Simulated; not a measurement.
**GdS (rocksalt): equation of state**

One table from this session's results is given with a row withheld; the runs are named, their logs left out.

Computed with an electronic-structure code (DFT PBE, scalar-relativistic, plane waves, PAW, unless a step's input says otherwise).

5 further runs of the same task are left out: 5 that didn't finish.

## The starting structure

The structure is trigonal, space group R-3m (No. 166). Conventional cell: a = 3.960 Å, b = 3.960 Å, c = 9.742 Å, α = 90.00°, β = 90.00°, γ = 120.00°. Gd (site symmetry -3m) is surrounded by 6 S at 2.80 Å. S (site symmetry -3m) has 6 Gd at 2.80 Å as nearest neighbours.

As a file:

```
Gd S
1.0
     0.00000    2.80036    2.80036
     2.80036    0.00000    2.80036
     5.61645    5.61645   -0.01573
Gd S
2 2
Direct
  0.50000 0.50000 0.25000
  0.50000 0.50000 0.75000
  0.00000 0.00000 0.00000
  0.00000 0.00000 0.50000
```

This cell comes from an earlier session at PBE: 22.053 Å³/atom at 0.00 GPa, on a 10×10×5 mesh. The large moments point both ways and cancel.

Volume factors to run: 0.980, 1.020, 0.960, 1.040, 1.070, 1.100, 0.945.

The first run:

File input.yaml:

```yaml
crystal:
  lattice:
    - [0.0, 2.7815673949, 2.7815673949]
    - [2.7815673949, 0.0, 2.7815673949]
    - [5.5787547158, 5.5787547158, -0.0156199261]
  atoms:
    - { symbol: Gd, position: [0.5, 0.5, 0.25], spin: 7.52 }
    - { symbol: S, position: [3.4e-09, 3.4e-09, -5.1e-09] }
    - { symbol: Gd, position: [0.5, 0.5, 0.75], spin: -7.52 }
    - { symbol: S, position: [-3.4e-09, -3.4e-09, 0.5000000051] }
basis:
  ecutwfc: 420
  ecutrho_ratio: 4
kpoints:
  mp_grid: { grid: [10, 10, 5] }
hamiltonian:
  xc: pbe
scf:
  occupations: { method: gaussian, width: 0.05 }
output:
  forces: true
  stress: true
  eigenvalues: true
  populations: true
magnetization:
  spin_polarized: true
relax:
  f_tol: 0.01
  max_steps: 40
  cell: { stress_tol: 0.1, fix: [volume] }
```

Launch:

```console
$ dft run input.yaml --threads 2 --pin off --max-ram 2662MiB --backend cpu --events-out ev --progress --plain --runs-dir out
```

Among the steps run: Volume × 0.980; At 1.020 of the relaxed volume; Volume × 0.960; At 1.040 of the relaxed volume; Volume × 1.070; Scaling the volume by 1.100; At 0.945 of the relaxed volume.

One table of the session follows, with a row left open; its other results are not shown here.

It belongs to the step «The fit». 

| volume (Å³/atom) | energy (meV/atom) | pressure (GPa) |
| --- | --- | --- |
| 20.840 | 19.12 | 5.33 |
| 21.171 | 9.82 | 3.71 |
| 21.612 | 2.36 | 1.75 |
| 22.053 | 0.00 | 0.00 |
| 22.494 | 2.22 | -1.57 |
| 22.935 | 8.53 | -2.97 |
| 23.597 | ? | ? |
| 24.258 | 47.95 | -6.36 |

Q: Estimate the row for volume (Å³/atom) = 23.597 from the others.

Worked estimate for «energy (meV/atom)». A straight line through the neighbours (22.935, 8.53) and (24.258, 47.95) gives 8.53 + (47.95 − 8.53) × (23.597 − 22.935) / (24.258 − 22.935) = 28.25; a parabola fitted to 3 rows on both sides gives 24.41.

The run gave: energy (meV/atom): 24.75; pressure (GPa): -4.81. In «energy (meV/atom)» the line misses by +3.50 and the parabola by -0.34.

Caveats from the session: Warnings in the runs' records: anti translation declined, stability check not made.

Timing: 8 of the runs behind this (inputs of 4 atoms) took 27 s to 1.8 min of wall time each (median 29 s), on 2 threads of Intel Xeon Platinum 8259CL (Skylake/Cascade Lake). The hosts were shared, and the program was a development build.
